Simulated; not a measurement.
LaCoO₃ in the perovskite structure: one cell, several electronic states

Level of theory: PBEsol+U, U = 5.0 eV, J = 0.5 eV (Liechtenstein form) on Co d, fully localised double counting, scalar-relativistic datasets, 420 eV, PAW set soft_2 (made for PBE), 5×5×5 mesh, Gaussian smearing of 0.05 eV; plane-wave PAW code unnamed.

```
La Co O
1.0
     3.82000    0.00000    0.00000
     0.00000    3.82000    0.00000
     0.00000    0.00000    3.82000
La Co O
1 1 3
Direct
  0.00000 0.00000 0.00000
  0.50000 0.50000 0.50000
  0.00000 0.50000 0.50000
  0.50000 0.50000 0.00000
  0.50000 0.00000 0.50000
```

The cell is an idealised prototype at the compound's measured volume; the real structure may be a distorted variant.

Cell and atoms stay fixed, and the cell was started in 11 ways, without spin–orbit coupling. The starts were built for 6 d electrons on Co, a formal count that the converged states needn't keep. Starting moments of the plain starts: Co2 4.00 μB (atoms counted from 1).

Question: How many distinct unconstrained states are reached, over what range, and what is the lowest like? The starts that converged:
- total moment held at first, then free, 2.00 μB per cell
- total moment locked, 3.00 μB per cell (constrained)
- total moment locked, 2.00 μB per cell (constrained)
- site moments held at Co2 1.20 μB (constrained)
- no spin polarisation
- ferromagnetic start, free, default search
- site moments held at Co2 2.40 μB (constrained)
- total moment locked, 1.00 μB per cell (constrained)
- total moment locked at zero, no site moments, 0.00 μB per cell (constrained)
- ferromagnetic start, free, symmetry kept, no search
- ferromagnetic start, free, natural orbitals of the symmetric run filled by rank

Answer: 3 distinct free states (told apart by 2 meV/atom, or by moments or gap), the highest 95.0 meV/atom up. The lowest has 6 d electrons in filled orbitals, 0 of them unpaired, the low-spin filling (Hund's first rule gives 4 unpaired), a gap of 1.15 eV, no net moment on any site and yet an absolute magnetisation of 0.8 μB: the two spins hold equal charge in differently shaped orbitals; it came from: ferromagnetic start, free, default search.

Energies count from the lowest free state found; constrained states (a lock kept on the moments, or spin off) can lie above or below free ones. A natural orbital (eigenvector of a shell's occupation matrix) is counted as filled above 0.75 (0.9 in a metal) and as partly filled from 0.35 up to that; ↑ and ↓ are the spin channels.

```csv
state,reached from,ΔE (meV/atom),gap (eV),P (GPa),cell spin moment (μB),site spin moments (μB),shell filling,Hubbard energy (eV/cell),flags
1,"ferromagnetic start, free, default search",0.0,1.15,-5.8,0.00,under 0.05,"Co 3↑ 3↓, 7.24 e",1.94,starting moments lost
2,"ferromagnetic start, free, symmetry kept, no search; total moment held at first, then free, 2.00 μB per cell",9.7,1.02,-8.1,0.00,under 0.05,"Co 3↑ 3↓, 7.29 e",2.08,starting moments lost
3,"total moment locked at zero, no site moments, 0.00 μB per cell (constrained)",9.7,1.02,-8.1,0.00,under 0.05,"Co 3↑ 3↓, 7.29 e",2.08,–
4,no spin polarisation,9.7,1.02,-8.1,0.00,under 0.05,"Co 3 filled in each spin, 7.29 e",2.08,–
5,"total moment locked, 1.00 μB per cell (constrained)",71.9,metal,-5.4,1.00,Co 1.05,"Co 3↑(+2 partly) 0↓(+3 partly), 7.37 e",2.51,–
6,site moments held at Co2 1.20 μB (constrained),76.8,metal,–,1.02,Co 1.20; O -0.08,"Co 3↑(+2 partly) 0↓(+3 partly), 7.36 e",2.48,–
7,"ferromagnetic start, free, natural orbitals of the symmetric run filled by rank",95.0,metal,1.3,2.56,Co 2.22; O 0.11,"Co 4↑(+1 partly) 1↓(+2 partly), 7.18 e",2.43,–
8,"total moment locked, 3.00 μB per cell (constrained)",104.5,metal,3.6,3.00,"Co 2.48; O 0.07, 0.16","Co 5↑ 1↓(+2 partly), 7.10 e",2.25,–
9,"total moment locked, 2.00 μB per cell (constrained)",130.7,metal,-1.7,2.00,Co 1.80,"Co 3↑(+2 partly) 0↓(+3 partly), 7.30 e",2.71,–
10,site moments held at Co2 2.40 μB (constrained),164.2,metal,–,2.79,Co 2.40; O 0.07,"Co 5↑ 0↓(+3 partly), 7.16 e",2.67,–
```

Natural occupations of the lowest free state (state 1): Co2 spin up: 0.32 0.32 0.99 0.99 0.99; Co2 spin down: 0.32 0.32 0.99 0.99 0.99. Since all bands are wholly filled or empty, the fractional occupations (0.32) come from mixing of the shell with the neighbours' orbitals (covalency), not from partly filled bands.

State 2 lies 9.7 meV/atom higher, or 0.048 eV per cell. It has 6 d electrons in filled orbitals, 0 of them unpaired, the low-spin filling (Hund's first rule gives 4 unpaired), a gap of 1.02 eV; natural occupations Co2 spin up: 0.33 0.33 0.99 0.99 0.99; Co2 spin down: 0.33 0.33 0.99 0.99 0.99. Both fill the same number of orbitals in each spin, so they differ in which orbitals are filled. The Hubbard term of the energy is 1.94 eV per cell in state 1 and 2.08 eV in state 2. Of the difference of 0.048 eV per cell, the Hubbard term gives 0.143 eV and all other terms -0.095 eV, so the Hubbard term alone decides the order: the other terms favour state 2. The other terms are taken on each state's own density, so they aren't the result of a run without U.

State 7 lies 95.0 meV/atom higher, or 0.48 eV per cell. It has no gap on the mesh (a metal); natural occupations Co2 spin up: 0.85 0.91 0.99 1.00 1.00; Co2 spin down: 0.21 0.25 0.49 0.49 0.99. On Co2, N↑ − N↓ is 2.30 in size in state 7 against 0.00 in state 1: more parallel spins gain exchange energy, and yet it lies higher. Its Hubbard energy is 2.43 eV per cell, against 1.94 eV in state 1. Of the difference of 0.48 eV per cell, the Hubbard term gives 0.49 eV and all other terms -0.02 eV, so the Hubbard term alone decides the order: the other terms favour state 7.

With one Co ion in the cell, Co moments can't oppose each other.

In the lowest free state the fixed cell carries a pressure of -5.8 GPa (the cell is larger than this level of theory would relax to); relaxing would change energies and could change the order of close states.

Other starts might reach a lower state still. For metallic states the mesh is coarse, so energy differences carry some meV/atom. Spin–orbit coupling is left out. U wasn't fitted or computed for this material, so the results show what this U gives and needn't match the real solid. Stress under a held lock on site moments or directions isn't converged. A gap on the mesh alone may shrink between mesh points.

Timing: 11 timed runs behind this (inputs of 5 atoms) took 0.68 to 48 s of wall time each (median 1.3 s), on 4 threads of AMD EPYC 9R45 (Zen 5). Launch command: `dft run input.yaml --threads 4 --pin off --max-ram 6144MiB --backend cpu --events-out ev --progress --plain --runs-dir out`. The hosts were shared, and the program was a development build.
